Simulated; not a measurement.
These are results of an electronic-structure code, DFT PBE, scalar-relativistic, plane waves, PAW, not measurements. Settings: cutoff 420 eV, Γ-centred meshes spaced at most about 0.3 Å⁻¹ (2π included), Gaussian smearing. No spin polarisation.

All energies are static (0 K, no zero-point motion).

Two relaxed structures of HfTi3O8:

A.

```cif
data_structure
_symmetry_space_group_name_H-M 'P2'
_symmetry_Int_Tables_number 3
_cell_length_a 4.6742
_cell_length_b 5.6355
_cell_length_c 5.0070
_cell_angle_alpha 90.000
_cell_angle_beta 90.745
_cell_angle_gamma 90.000
_cell_volume 131.88
loop_
_atom_site_label
_atom_site_type_symbol
_atom_site_symmetry_multiplicity
_atom_site_Wyckoff_symbol
_atom_site_fract_x
_atom_site_fract_y
_atom_site_fract_z
_atom_site_occupancy
Hf1 Hf 1 c 0.50000 0.57249 0.00000 1
Ti1 Ti 1 b 0.00000 0.42614 0.50000 1
Ti2 Ti 1 d 0.50000 0.93685 0.50000 1
Ti3 Ti 1 a 0.00000 0.07671 0.00000 1
O1 O 2 e 0.26510 0.63434 0.65312 1
O2 O 2 e 0.27080 0.87360 0.17070 1
O3 O 2 e 0.21126 0.35710 0.17879 1
O4 O 2 e 0.23675 0.12887 0.67605 1
```

B.

```cif
data_structure
_symmetry_space_group_name_H-M 'Cmmm'
_symmetry_Int_Tables_number 65
_cell_length_a 6.6255
_cell_length_b 6.6712
_cell_length_c 6.0782
_cell_angle_alpha 90.000
_cell_angle_beta 90.000
_cell_angle_gamma 90.000
_cell_volume 268.65
loop_
_atom_site_label
_atom_site_type_symbol
_atom_site_symmetry_multiplicity
_atom_site_Wyckoff_symbol
_atom_site_fract_x
_atom_site_fract_y
_atom_site_fract_z
_atom_site_occupancy
Hf1 Hf 2 b 0.50000 0.00000 0.00000 1
Ti1 Ti 4 k 0.00000 0.00000 0.74444 1
Ti2 Ti 2 c 0.50000 0.00000 0.50000 1
O1 O 8 o 0.69945 0.00000 0.73624 1
O2 O 4 i 0.50000 0.68672 0.00000 1
O3 O 4 j 0.50000 0.69374 0.50000 1
```

Question: Which form is favoured at zero pressure, and by what margin per atom?

Answer: A is lower, by 15 meV/atom. A has space group P2 (No. 3), 11.0 Å³/atom and a gap of 2.70 eV on its mesh; B has Hf and Ti ordered on rutile sites, space group Cmmm (No. 65), 11.2 Å³/atom and a gap of 1.97 eV. Counting O atoms around Hf and Ti (those within 1.25 times the shortest such distance or 1.15 times the sum of covalent radii, 1.27 where that leaves under three; a plus sign parts nearer from farther groups; a slash parts the counts of unlike sites), A has Hf 6, Ti 4+2/6 and B has Hf 6, Ti 6. In A, Hf has 6 O at 2.03–2.19 Å, 2 O at 3.22 Å, 2 Ti at 3.24 Å, 2 O at 3.48 Å, 8 Ti at 3.50–3.68 Å and 4 O at 3.64–3.73 Å; Ti on its first site is surrounded by 4 O at 1.86–1.94 Å, 2 O at 2.19 Å, 2 Ti at 3.19 Å, 2 O at 3.28 Å, 4 Hf at 3.50–3.54 Å, 2 O at 3.55 Å, 4 Ti at 3.61–3.71 Å and 4 O at 3.72–3.75 Å; O on its first site is surrounded by 1 Ti at 1.86 Å, 1 Hf at 2.07 Å and 1 Ti at 2.17 Å; 5 more sites not described. In B, around Hf lie 6 O at 2.08–2.09 Å, 2 Ti at 3.04 Å, 8 O at 3.54–3.66 Å and 8 Ti at 3.66–3.68 Å; around Ti on a site of symmetry mm2 lie 6 O at 1.97–1.99 Å, 2 Ti at 2.97–3.11 Å, 6 O at 3.54–3.59 Å, 4 Ti at 3.63–3.65 Å, 4 Hf at 3.66–3.68 Å and 2 O at 3.73 Å; O on a site of symmetry m has 2 Ti at 1.95–1.99 Å and 1 Hf at 2.08 Å; 3 more sites not described. Origin: A, invented, then shaken at random and relaxed again; B, invented. The lowest form computed isn't among them: it has Hf and Ti ordered on anatase sites, space group P-4m2 (No. 115), 12.3 Å³/atom and lies 17 meV/atom below the best shown. Checks on A: phonons real on a 2×1×1 q mesh, imaginary between its points (to 120i cm⁻¹, which can come from the interpolation).

These runs have no spin–orbit coupling, which can matter for Hf. Kohn–Sham gaps at this level usually fall short of measured ones. Cells relaxed within their symmetry can be saddle points. Some structure types and database cells were kept out of the candidates from the start, so a known form may be missing.
